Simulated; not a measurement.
# LiCl (001) on Pb(100): work function and capacitance, part 2 of 5

How does LiCl (001) on Pb(100) act as a gate dielectric or work-function layer?

Plane-wave DFT, PBE-D3(BJ), built-in PAW (set soft_1); PAW set soft_1 (the session's first sound run).

So far, work function, upper face (eV): step 2 (the bare metal) 3.90.

### 3. Film on the metal, relaxed, 6 atoms, units 1

System of this step: 1 unit of LiCl (001) on Pb(100). The cell holds 6 atoms: 4 Pb, 1 Li and 1 Cl. Cell: a = 3.635 Å, b = 3.635 Å, c = 28.082 Å, α = 90.0°, β = 90.0°, γ = 90.0°. Regions: metal, 4 atoms (4 Pb); film, 2 atoms (1 Li and 1 Cl). Vacuum lies along c.

The structure is relaxed first, because levels and dipoles at a surface follow the positions of the outer atoms.

Input file input.yaml:

```yaml
crystal:
  lattice:
    - [3.63452886, 0.0, 0.0]
    - [0.0, 3.63452886, 0.0]
    - [0.0, 0.0, 28.0816041098]
  atoms:
    - { symbol: Pb, position: [0.5, 0.5, 0.3204945118] }
    - { symbol: Pb, position: [0.0, 0.0, 0.4060143665] }
    - { symbol: Pb, position: [0.5, 0.5, 0.4915342212] }
    - { symbol: Pb, position: [0.0, 0.0, 0.5770540759] }
    - { symbol: Li, position: [0.0, 0.0, 0.6795054882] }
    - { symbol: Cl, position: [0.5, 0.5, 0.6795054882] }
kpoints:
  mp_grid: { grid: [10, 10, 1] }
hamiltonian:
  xc: pbe
  dispersion: d3bj
  pseudopotentials: { kind: paw, paw: { folder: soft_1 } }
scf:
  occupations: { method: fermi_dirac, width: 0.1 }
  convergence: { dr2_threshold: 1.0e-09 }
efield:
  axis: 3
  dipole_correction: true
  ramp_position: 0.97
  ramp_width: 0.06
relax:
  f_tol: 0.01
  max_steps: 90
  constraints: [{ sites: [0, 1] }]
output:
  write_potential: true
  write_density: true
  volumetric_format: npy
```

Started as:

```console
$ dft run input.yaml --threads 4 --pin off --max-ram 8192MiB --backend cpu --events-out ev --progress --plain --runs-dir out
```

Numbers of over 12 decimals in the logs are rounded to 6 here.

Output:

```text
[...]
Crystal: 6 atoms, lattice volume = 370.952 Å³
Basis set: ecut = 420 eV, 7197 PW (Γ), exchange–correlation on 50×50×384 points (8 copies of the dense FFT grid, shifted against one another)
Bands: 40, of which v1, the nominal top of the filled ones, is band 33 counted from 1 (32 counted from 0)
Symmetry: 8 space group operations
[...]
k-points: 21 of 100
[...]
SCF iter   1: F=—  HF=-48924.202873 eV  |F-HF|=—  |Δ(HF+E_count)|=         —  Δρ=1.09e-2  dr2=2.26e0  ethr=3.10e-3  p=-0.000 e·Å  D=-4.60e-7 V/Å  ΔV_dip=0.00 eV  dr2_dipole=6.16e-1  V_vac-E_F(+/−)=4.91/4.91 eV  ⟨swp⟩=10.6  Hψ=4493  notcnv=0
[...]
SCF iter  11: F=-48923.789387 eV  HF=-48923.789387 eV  |F-HF|=1.67e-10  |Δ(HF+E_count)|=   1.87e-9  Δρ=1.65e-7  dr2=1.92e-10  ethr=1.52e-12  p=0.015 e·Å  D=7.41e-3 V/Å  ΔV_dip=-0.21 eV  dr2_dipole=1.68e-13  V_vac-E_F(+/−)=3.66/3.87 eV  ⟨swp⟩=8.0  Hψ=5022  notcnv=0
SCF 1 converged in 11 iterations: F = -48923.789387 eV  dr2 = 1.92e-10
[...]
relax step   1: F+E_penalty+E_count = -48923.78938720 eV  Δ(F+E_penalty+E_count) = +0.000e0 eV  max|allowed force component| = 8.168e-1 eV/Å  Δτ_max = 0.0000 Å  (11 SCF iters, accepted)
[...]
SCF iter   9: F=-48923.893508 eV  HF=-48923.893508 eV  |F-HF|=1.32e-9  |Δ(HF+E_count)|=  5.31e-10  Δρ=2.06e-7  dr2=1.54e-10  ethr=1.52e-12  p=-0.034 e·Å  D=-1.68e-2 V/Å  ΔV_dip=0.47 eV  dr2_dipole=1.13e-11  V_vac-E_F(+/−)=4.39/3.92 eV  ⟨swp⟩=8.6  Hψ=5374  notcnv=0
SCF 2 converged in 9 iterations: F = -48923.893508 eV  dr2 = 1.54e-10
relax step   2: F+E_penalty+E_count = -48923.89350757 eV  Δ(F+E_penalty+E_count) = -1.041e-1 eV  max|allowed force component| = 1.905e-1 eV/Å  Δτ_max = 0.1950 Å  (9 SCF iters, accepted)
SCF iter   1: F=—  HF=-48923.917828 eV  |F-HF|=—  |Δ(HF+E_count)|=         —  Δρ=1.65e-3  dr2=6.40e-2  ethr=1.15e-3  p=-0.034 e·Å  D=-1.68e-2 V/Å  ΔV_dip=0.47 eV  dr2_dipole=1.43e-2  V_vac-E_F(+/−)=4.37/3.89 eV  ⟨swp⟩=4.0  Hψ=1877  notcnv=0  defer=7
[...]
SCF iter   9: F=-48923.912250 eV  HF=-48923.912250 eV  |F-HF|=7.20e-10  |Δ(HF+E_count)|=   8.89e-9  Δρ=1.78e-7  dr2=1.92e-10  ethr=1.52e-12  p=-0.019 e·Å  D=-9.41e-3 V/Å  ΔV_dip=0.26 eV  dr2_dipole=7.45e-12  V_vac-E_F(+/−)=4.18/3.92 eV  ⟨swp⟩=8.3  Hψ=5208  notcnv=0
SCF 3 converged in 9 iterations: F = -48923.912250 eV  dr2 = 1.92e-10
relax step   3: F+E_penalty+E_count = -48923.91225013 eV  Δ(F+E_penalty+E_count) = -1.874e-2 eV  max|allowed force component| = 9.240e-2 eV/Å  Δτ_max = 0.1725 Å  (9 SCF iters, accepted)
[...]
relax step   4: F+E_penalty+E_count = -48923.91824709 eV  Δ(F+E_penalty+E_count) = -5.997e-3 eV  max|allowed force component| = 5.003e-2 eV/Å  Δτ_max = 0.1708 Å  (9 SCF iters, accepted)
[...]
relax step   5: F+E_penalty+E_count = -48923.91974520 eV  Δ(F+E_penalty+E_count) = -1.498e-3 eV  max|allowed force component| = 1.666e-2 eV/Å  Δτ_max = 0.0455 Å  (8 SCF iters, accepted)
SCF iter   1: F=—  HF=-48923.920239 eV  |F-HF|=—  |Δ(HF+E_count)|=         —  Δρ=2.22e-4  dr2=7.58e-4  ethr=1.52e-5  p=-0.007 e·Å  D=-3.44e-3 V/Å  ΔV_dip=0.10 eV  dr2_dipole=2.61e-5  V_vac-E_F(+/−)=4.01/3.91 eV  ⟨swp⟩=3.3  Hψ=1683  notcnv=0  defer=8
[...]
SCF iter   7: F=-48923.919947 eV  HF=-48923.919947 eV  |F-HF|=4.73e-10  |Δ(HF+E_count)|=   6.32e-9  Δρ=2.18e-7  dr2=3.15e-10  ethr=1.52e-12  p=-0.007 e·Å  D=-3.56e-3 V/Å  ΔV_dip=0.10 eV  dr2_dipole=1.24e-11  V_vac-E_F(+/−)=4.01/3.91 eV  ⟨swp⟩=8.2  Hψ=5303  notcnv=0
SCF 6 converged in 7 iterations: F = -48923.919947 eV  dr2 = 3.15e-10
relax step   6: F+E_penalty+E_count = -48923.91994652 eV  Δ(F+E_penalty+E_count) = -2.013e-4 eV  max|allowed force component| = 1.990e-3 eV/Å  Δτ_max = 0.0169 Å  (7 SCF iters, accepted)
NSCF: frozen V_eff on 21 k-points
[...]
SCF converged after 7 iterations
Free energy (F): -48923.919947 eV
[...]
Internal energy: -48923.864566 eV  (E = F + TS)
E sigma→0 (E₀):  -48923.892256 eV
Entropy (-TS):   -0.055381 eV (-9.230 meV/atom)
Fermi energy:    1.760788 eV
Dipole field:    D = -0.003566 V/Å  (p = -0.007310 e·Å, saw-weighted, corrected)
Work function:   Φ+ = 4.0111 eV   Φ− = 3.9110 eV
[...]
--- Forces (eV/Å), atoms counted from 1 ---
  atom   1  Pb    -0.00000000     0.00000000     0.22537876
  atom   2  Pb    -0.00000000     0.00000000    -0.22750106
  atom   3  Pb     0.00000000     0.00000000    -0.00194735
  atom   4  Pb     0.00000000     0.00000000     0.00199018
  atom   5  Li    -0.00000000     0.00000000     0.00190128
  atom   6  Cl    -0.00000000     0.00000000     0.00017922
  max |Σ_I F_I| component: 1.03e-6 eV/Å
--- Band table (eV; the first three rows and the last of 21) ---
  k-point 0: bands = [... 29 lower, -0.1481, 1.6247, 3.6463, 3.6463, 3.6559, 4.6123, 4.6123, 4.8069, ... 3 higher]
  k-point 1: bands = [... 29 lower, -0.0527, 1.4023, 2.6902, 3.1270, 3.7793, 4.5934, 4.6381, 4.7290, ... 3 higher]
  k-point 2: bands = [... 29 lower, 0.0705, 0.5172, 1.3121, 2.3584, 3.4586, 4.1701, 4.5471, 5.0387, ... 3 higher]
  k-point 20: bands = [... 29 lower, -1.0949, -1.0949, -0.1249, -0.1249, 1.7569, 1.7569, 2.3001, 2.4149, ... 3 higher]
--- Relaxed structure (6 steps of the walk, 6 accepted, 0 SCFs on fresh bases) ---
  F+E_penalty+E_count = -48923.91994652 eV   max|allowed force component| = 1.990e-3 eV/Å
  atoms:
    - { symbol: Pb, position: [0.500000, 0.500000, 0.320495] }
    - { symbol: Pb, position: [0.0, 0.0, 0.406014] }
    - { symbol: Pb, position: [0.500000, 0.500000, 0.495506] }
    - { symbol: Pb, position: [0, 0.0, 0.574427] }
    - { symbol: Li, position: [0, 0.0, 0.695040] }
    - { symbol: Cl, position: [0.500000, 0.500000, 0.695715] }
```

It took 47 s on 4 threads of Arm Neoverse V1, shared host; peak memory 0.76 GiB.

The steps of the relaxation:

```
step  energy less that of the first step (eV)  largest force component (eV/Å)
   1                                   0.0000                          0.8168
   2                                  -0.1041                          0.1905
   3                                  -0.1229                          0.0924
   4                                  -0.1289                          0.0500
   5                                  -0.1304                          0.0167
   6                                  -0.1306                          0.0020
```

Forces are held to the 8 operations that the run works with; a distortion that breaks them can't arise in this run.

The atoms that moved most (Å):

```
atom     dx     dy      dz  length
 Cl6  0.000  0.000   0.455   0.455
 Li5  0.000  0.000   0.436   0.436
 Pb3  0.000  0.000   0.112   0.112
 Pb4  0.000  0.000  -0.074   0.074
```

Final coordinates:

```xyz
6
Lattice="3.6345 0.0000 0.0000 0.0000 3.6345 0.0000 0.0000 0.0000 28.0816" Properties=species:S:1:pos:R:3
Pb    1.8173    1.8173    9.0000
Pb    0.0000    0.0000   11.4015
Pb    1.8173    1.8173   13.9146
Pb    0.0000    0.0000   16.1308
Li    0.0000    0.0000   19.5178
Cl    1.8173    1.8173   19.5368
```

Numbers from this step:

| Quantity | Value |
| --- | --- |
| energy at zero smearing | -48923.8923 eV |
| work function, upper face | 4.011 eV |
| work function, lower face | 3.911 eV |
| dipole along the normal | -0.007310 e·Å |
| step between the vacuum levels | 0.1001 eV |

Running mean over 2.402 and then 2.57 Å of the planar mean; the ramp of the sawtooth is left out. Table of electron's electrostatic potential energy less the Fermi level by z:

z (Å), electron's electrostatic potential energy less the Fermi level (eV) and a bar from the least value:
```
        4       3.91 ##############################
        5       3.88 ##############################
        6       3.58 #############################
        7       1.82 #######################
        8      -1.35 #############
        9      -4.07 #####
       10      -4.99 ##
       11      -4.97 ##
       12      -4.78 ###
       13      -4.82 ##
       14      -5.32 #
       15      -5.61 
       16      -4.72 ###
       17      -2.28 ##########
       18      -1.01 ##############
       19      -1.40 #############
       20      -1.13 ##############
       21       1.25 #####################
       22       3.40 ############################
       23       3.98 ##############################
       24       4.01 ##############################
       25       4.01 ##############################
```

The relaxation took 6 steps and lowered the energy by 0.13 eV; the largest force on the free atoms ends at 0.0020 eV/Å.

The work function is now 4.01 eV, +0.11 eV from the bare metal.

### 4. Atoms held, 6 atoms, units 1, field 0.1 V/Å

A sawtooth potential applies the field, turning back in the middle of the vacuum. With the dipole correction the typed value is the field outside the slab. The induced dipole is small, so the SCF threshold is tight.

input.yaml, the sections that differ from step 3:

```yaml
crystal:
  lattice:
    - [3.63452886, 0.0, 0.0]
    - [0.0, 3.63452886, 0.0]
    - [0.0, 0.0, 28.0816041098]
  atoms:
    - { symbol: Pb, position: [0.5, 0.5, 0.3204945118] }
    - { symbol: Pb, position: [0.0, 0.0, 0.4060143665] }
    - { symbol: Pb, position: [0.5, 0.5, 0.4955064265] }
    - { symbol: Pb, position: [0.0, 0.0, 0.574426894] }
    - { symbol: Li, position: [0.0, 0.0, 0.6950397662] }
    - { symbol: Cl, position: [0.5, 0.5, 0.6957151269] }
scf:
  occupations: { method: fermi_dirac, width: 0.1 }
  convergence: { dr2_threshold: 1.0e-10 }
efield:
  axis: 3
  dipole_correction: true
  ramp_position: 0.9628
  ramp_width: 0.0906
  amplitude: 0.1
# kpoints, hamiltonian, output: as in step 3
# relax: removed
```

Output:

```text
[...]
Crystal: 6 atoms, lattice volume = 370.952 Å³
Basis set: ecut = 420 eV, 7197 PW (Γ)
Bands: 40, of which v1, the nominal top of the filled ones, is band 33 counted from 1 (32 counted from 0)
Symmetry: 8 space group operations
[...]
k-points: 21 of 100
[...]
SCF iter  12: F=-48923.923778 eV  HF=-48923.923778 eV  |F-HF|=4.37e-11  |Δ(HF+E_count)|=  2.91e-11  Δρ=3.84e-8  dr2=8.29e-12  ethr=1.00e-12  p=0.084 e·Å  D=4.08e-2 V/Å  ΔV_dip=-1.15 eV  dr2_dipole=2.08e-14  V_vac-E_F(+/−)=4.67/3.34 eV  ⟨swp⟩=7.2  Hψ=2533  notcnv=0
SCF 1 converged in 12 iterations: F = -48923.923778 eV  dr2 = 8.29e-12
[...]
WARN: The output density's exchange-correlation potential varies sharply where the density is thin. Do not read a vacuum level from v_tot or v_xc, or from such a field of the output density. On a cell that repeats whose density bears no net charge and no dipole along the vacuum's axis use v_es (v_loc + v_h of the components); under efield.dipole_correction with no amplitude use v_es + v_field, which holds any externa [...]
SCF converged after 12 iterations
Free energy (F): -48923.923778 eV
[...]
Internal energy: -48923.868500 eV  (E = F + TS)
E sigma→0 (E₀):  -48923.896139 eV
Entropy (-TS):   -0.055278 eV (-9.213 meV/atom)
Fermi energy:    1.710334 eV
Dipole field:    D = 0.040848 V/Å  (p = 0.083739 e·Å, saw-weighted, corrected)
Work function:   not extracted (applied field tilts the vacuum); planar V_es + V_field profile in the machine report
[...]
--- Band table (eV; the first three rows and the last of 21) ---
  k-point 0: bands = [... 29 lower, -0.1970, 1.5738, 3.5961, 3.5961, 3.5985, 4.5615, 4.5615, 4.8836, ... 3 higher]
  k-point 1: bands = [... 29 lower, -0.1023, 1.3530, 2.6339, 3.0804, 3.7291, 4.4849, 4.6646, 4.6783, ... 3 higher]
  k-point 2: bands = [... 29 lower, 0.0181, 0.4712, 1.2598, 2.3085, 3.4009, 4.1198, 4.4957, 5.0157, ... 3 higher]
  k-point 20: bands = [... 29 lower, -1.1450, -1.1450, -0.1756, -0.1756, 1.7061, 1.7061, 2.2526, 2.3637, ... 3 higher]
```

It took 14 s on 4 threads; peak memory 0.78 GiB; 53 s of CPU time.

Numbers from this step:

```yaml
energy_at_zero_smearing: -48923.8961 eV
dipole_along_the_normal: 0.08374 e·Å
```

The dipole is 0.0837 e·Å.

### 5. Single point, 6 atoms, units 1, field -0.1 V/Å

Changes to input.yaml since step 4:

```diff
@@ -26,3 +26,3 @@
   ramp_width: 0.0906
-  amplitude: 0.1
+  amplitude: -0.1
 output:
```

Output:

```text
[...]
Crystal: 6 atoms, lattice volume = 370.952 Å³
Basis set: ecut = 420 eV, 7197 PW (Γ)
Bands: 40, of which v1, the nominal top of the filled ones, is band 33 counted from 1 (32 counted from 0)
Symmetry: 8 space group operations
[...]
k-points: 21 of 100
[...]
SCF iter  12: F=-48923.925234 eV  HF=-48923.925234 eV  |F-HF|=2.91e-11  |Δ(HF+E_count)|=  2.18e-11  Δρ=4.70e-8  dr2=1.23e-11  ethr=1.00e-12  p=-0.098 e·Å  D=-4.79e-2 V/Å  ΔV_dip=1.35 eV  dr2_dipole=1.45e-13  V_vac-E_F(+/−)=3.28/4.43 eV  ⟨swp⟩=6.5  Hψ=2553  notcnv=0
SCF 1 converged in 12 iterations: F = -48923.925234 eV  dr2 = 1.23e-11
[...]
SCF converged after 12 iterations
Free energy (F): -48923.925234 eV
[...]
Internal energy: -48923.869750 eV  (E = F + TS)
E sigma→0 (E₀):  -48923.897492 eV
Entropy (-TS):   -0.055484 eV (-9.247 meV/atom)
Fermi energy:    1.808187 eV
Dipole field:    D = -0.047898 V/Å  (p = -0.098192 e·Å, saw-weighted, corrected)
Work function:   not extracted (applied field tilts the vacuum); planar V_es + V_field profile in the machine report
[...]
--- Band table (eV; the first three rows and the last of 21) ---
  k-point 0: bands = [... 29 lower, -0.1023, 1.6720, 3.6934, 3.6934, 3.7031, 4.6600, 4.6600, 4.6638, ... 3 higher]
  k-point 1: bands = [... 29 lower, -0.0062, 1.4484, 2.7430, 3.1702, 3.8265, 4.5656, 4.6858, 4.7767, ... 3 higher]
  k-point 2: bands = [... 29 lower, 0.1198, 0.5602, 1.3614, 2.4053, 3.5113, 4.2172, 4.5936, 4.9523, ... 3 higher]
  k-point 20: bands = [... 29 lower, -1.0479, -1.0479, -0.0773, -0.0773, 1.8047, 1.8047, 2.3444, 2.4631, ... 3 higher]
```

Run time: 15 s. Hardware: 4 threads; peak memory 0.78 GiB.

Numbers from this step:

* energy at zero smearing: -48923.8975 eV
* dipole along the normal: -0.09819 e·Å

The dipole is -0.0982 e·Å.

### 6. Response with the atoms held, 6 atoms, units 1

This step: plane-wave DFT, PBE-D3(BJ), built-in PAW (set soft_1); a film on a metal in a field, atoms held; PAW set soft_1.

The two fields give this film's response with the atoms held: the electronic part.

Numbers from this step:

```yaml
equivalent_conductor_thickness_p_eps_0ae: 12.46 Å
distance_between_the_outer_atoms: 10.54 Å
vacuum_equivalent_thickness: -0.1970 Å
film_thickness: 3.406 Å
```

Local field over the applied field, running mean. From the potentials at -0.1 and 0.1 V/Å; running mean over 2.402 and then 2.57 Å. The local field over applied field by z:

```
z (Å)  local field over applied field
  4.5                           0.980
  5.0                           0.957
  5.5                           0.912
  6.0                           0.838
  6.5                           0.730
  7.0                           0.595
  7.5                           0.445
  8.0                           0.299
  8.5                           0.175
  9.0                          0.0840
  9.5                          0.0267
 10.0                        -0.00157
 10.5                        -0.00936
 11.0                        -0.00563
 11.5                         0.00206
 12.0                         0.00885
 12.5                          0.0120
 13.0                          0.0105
 13.5                         0.00508
 14.0                        -0.00169
 14.5                        -0.00491
 15.0                         0.00213
 15.5                          0.0256
 16.0                          0.0684
 16.5                           0.126
 17.0                           0.189
 17.5                           0.244
 18.0                           0.280
 18.5                           0.300
 19.0                           0.318
 19.5                           0.356
 20.0                           0.425
 20.5                           0.527
 21.0                           0.650
 21.5                           0.770
 22.0                           0.867
 22.5                           0.934
 23.0                           0.972
 23.5                           0.989
```

Electrons, planar mean, per unit field. Induced electron density against z:

z (Å), induced electron density (e/Å³ per V/Å) and a bar from the least value:
```
      4.5    0.00006 ################
      5.0    0.00013 ################
      5.5    0.00029 #################
      6.0    0.00061 ##################
      6.5    0.00123 #####################
      7.0    0.00223 ##########################
      7.5    0.00318 ##############################
      8.0    0.00261 ###########################
      8.5    0.00057 ##################
      9.0    0.00008 ################
      9.5   -0.00004 ###############
     10.0    0.00047 ##################
     10.5   -0.00003 ###############
     11.0   -0.00031 ##############
     11.5   -0.00034 ##############
     12.0   -0.00014 ###############
     12.5   -0.00007 ###############
     13.0    0.00021 #################
     13.5    0.00024 #################
     14.0    0.00039 #################
     14.5    0.00003 ################
     15.0   -0.00042 ##############
     15.5   -0.00006 ###############
     16.0   -0.00014 ###############
     16.5   -0.00061 #############
     17.0   -0.00188 #######
     17.5   -0.00211 ######
     18.0   -0.00033 ##############
     18.5    0.00176 ########################
     19.0    0.00149 ######################
     19.5    0.00003 ################
     20.0   -0.00164 ########
     20.5   -0.00344 
     21.0   -0.00236 #####
     21.5   -0.00108 ###########
     22.0   -0.00043 ##############
     22.5   -0.00016 ###############
     23.0   -0.00005 ###############
     23.5   -0.00002 ################
```

By hand: between -0.1 and 0.1 V/Å the dipole changes by 0.1819 e·Å, a slope of 0.9097 e·Å²/V. A perfect conductor of thickness t has p = ε₀AEt, so t = 180.95 × 0.9097 / 13.210 = 12.46 Å (e/ε₀ = 180.95 V·Å, A in Å²).

From the metal's top layer to the film's top atom it is 3.4 Å, gap included. Seen from far outside, the potential is that of a bare conductor whose surface lies 0.20 Å over the top atom: the vacuum-equivalent thickness, -0.20 Å.

[end of part 2 of 5]

[Logs are printed without paths, hosts, clocks, repeated set-up lines and the standing remarks that a program may print on its own settings, such as how far it seeks lower states.]

[Hosts, paths, dates, database ids (printed as entryN), source tags and the programs' standing remarks are cut or masked in the printed files.]

[Maps of the electrostatic potential energy from the program leave out the sawtooth potential of an applied field or a dipole correction, so their vacuum need not be flat; planar profiles and work functions include it.]
